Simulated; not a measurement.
The system is GaF.

```
Ga F
1.0
     0.00000    2.57696    2.57696
     2.57696    0.00000    2.57696
     2.57696    2.57696    0.00000
Ga F
1 1
Direct
  0.25000 0.25000 0.25000
  0.00000 0.00000 0.00000
```

The cell was built by a generator and needn't be a form met in nature.

| Property | Result |
| --- | --- |
| Program | unnamed code |
| Task | relaxation of cell and atoms |
| Functional | PBEsol |
| Potentials or basis | built-in PAW |
| Cutoff | 420 eV (not typed: the program's choice for these potentials) |
| k mesh | 9 × 9 × 9 |
| Occupations | fermi-dirac, width 0.05 eV |
| Spin | no spin polarisation |

At the start: volume 17.11 Å³/atom.

Q: Where does the relaxation end?

A: It ends after 8 steps and the volume is 21.33 Å³/atom (+24.7 %); space group F-43m (No. 216, to 0.05 Å).

The path:
```csv
step,energy change (eV),largest force (eV/Å),volume (Å³)
1,0.0000,0.0000,34.23
2,-0.1656,0.0000,38.26
3,-0.1869,0.0000,40.51
4,-0.1867,0.0000,40.73
5,-0.2285,0.0000,40.73
6,-0.2338,0.0000,41.98
7,-0.2329,0.0000,42.66
8,-0.2380,0.0000,42.66
```

Final structure:
```
Ga F
1.0
     0.00000    2.77341    2.77341
     2.77341    0.00000    2.77341
     2.77341    2.77341    0.00000
Ga F
1 1
Direct
  0.25000 0.25000 0.25000
  0.00000 0.00000 0.00000
```

Caveat: the volume moved by over 15 %; the plane-wave basis is chosen anew once the cell has moved, so the energies of steps on either side of that aren't comparable; the pressure holds a Pulay correction of +0.3 GPa for the finite cutoff; the PAW data sets come from PBE, with cores solved anew for the run's functional, which leaves a small shift of forces and pressure.

Cost: a run of the PBEsol cell relaxation behind this (2 atoms in its input) took 8.6 s on 2 threads of Arm Neoverse V2, with a peak memory of 0.32 GiB. Command: `dft run input.yaml --threads 2 --pin off --max-ram 5632MiB --backend cpu --events-out ev --progress --plain --runs-dir out`. The host was shared, and the program was a development build.
